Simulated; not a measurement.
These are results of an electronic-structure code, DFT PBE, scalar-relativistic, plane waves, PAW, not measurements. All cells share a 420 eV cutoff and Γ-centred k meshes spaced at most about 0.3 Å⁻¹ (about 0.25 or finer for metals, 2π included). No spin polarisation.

All energies are static (0 K, no zero-point motion).

**Question.** Which of these relaxed structures of Nb₃B₅ is the lowest in energy?
1.

```cif
data_structure
_symmetry_space_group_name_H-M 'P-62m'
_symmetry_Int_Tables_number 189
_cell_length_a 5.4080
_cell_length_b 5.4080
_cell_length_c 3.2152
_cell_angle_alpha 90.000
_cell_angle_beta 90.000
_cell_angle_gamma 120.000
_cell_volume 81.44
loop_
_atom_site_label
_atom_site_type_symbol
_atom_site_symmetry_multiplicity
_atom_site_Wyckoff_symbol
_atom_site_fract_x
_atom_site_fract_y
_atom_site_fract_z
_atom_site_occupancy
Nb1 Nb 3 g 0.67538 0.67538 0.50000 1
B1 B 3 f 0.00000 0.65515 0.00000 1
B2 B 2 c 0.33333 0.66667 0.00000 1
```

2.

```cif
data_structure
_symmetry_space_group_name_H-M 'P-6m2'
_symmetry_Int_Tables_number 187
_cell_length_a 3.1213
_cell_length_b 3.1213
_cell_length_c 9.6429
_cell_angle_alpha 90.000
_cell_angle_beta 90.000
_cell_angle_gamma 120.000
_cell_volume 81.36
loop_
_atom_site_label
_atom_site_type_symbol
_atom_site_symmetry_multiplicity
_atom_site_Wyckoff_symbol
_atom_site_fract_x
_atom_site_fract_y
_atom_site_fract_z
_atom_site_occupancy
Nb1 Nb 2 g 0.00000 0.00000 0.15776 1
Nb2 Nb 1 b 0.00000 0.00000 0.50000 1
B1 B 1 c 0.33333 0.66667 0.00000 1
B2 B 2 h 0.33333 0.66667 0.32946 1
B3 B 2 i 0.66667 0.33333 0.32387 1
```

3.

```cif
data_structure
_symmetry_space_group_name_H-M 'P4mm'
_symmetry_Int_Tables_number 99
_cell_length_a 5.0230
_cell_length_b 5.0230
_cell_length_c 3.2934
_cell_angle_alpha 90.000
_cell_angle_beta 90.000
_cell_angle_gamma 90.000
_cell_volume 83.09
loop_
_atom_site_label
_atom_site_type_symbol
_atom_site_symmetry_multiplicity
_atom_site_Wyckoff_symbol
_atom_site_fract_x
_atom_site_fract_y
_atom_site_fract_z
_atom_site_occupancy
Nb1 Nb 2 c 0.50000 0.00000 0.11094 1
Nb2 Nb 1 b 0.50000 0.50000 0.61684 1
B1 B 4 d 0.17955 0.17955 0.60919 1
B2 B 1 a 0.00000 0.00000 0.97866 1
```

**Answer.** 1. The next of these, cell 2, lies 60 meV/atom higher. Forms: cell 1 P-62m; cell 2 P-6m2; cell 3 P4mm. Counting B atoms around Nb (those within 1.25 times the shortest such distance or 1.15 times the sum of covalent radii; a slash parts the counts of unlike sites): cell 1 has Nb 10; cell 2 has Nb 9/12; cell 3 has Nb 4/10. Cell 1 holds B–B nets (shortest 1.77 Å); cell 2 holds B–B nets (shortest 1.80 Å); cell 3 holds B–B units of three or more atoms (shortest 1.76 Å). All come from invented guesses.

Cells relaxed within their symmetry can be saddle points. Some structure types and database cells were kept out of the candidates from the start, so a known form may be missing.
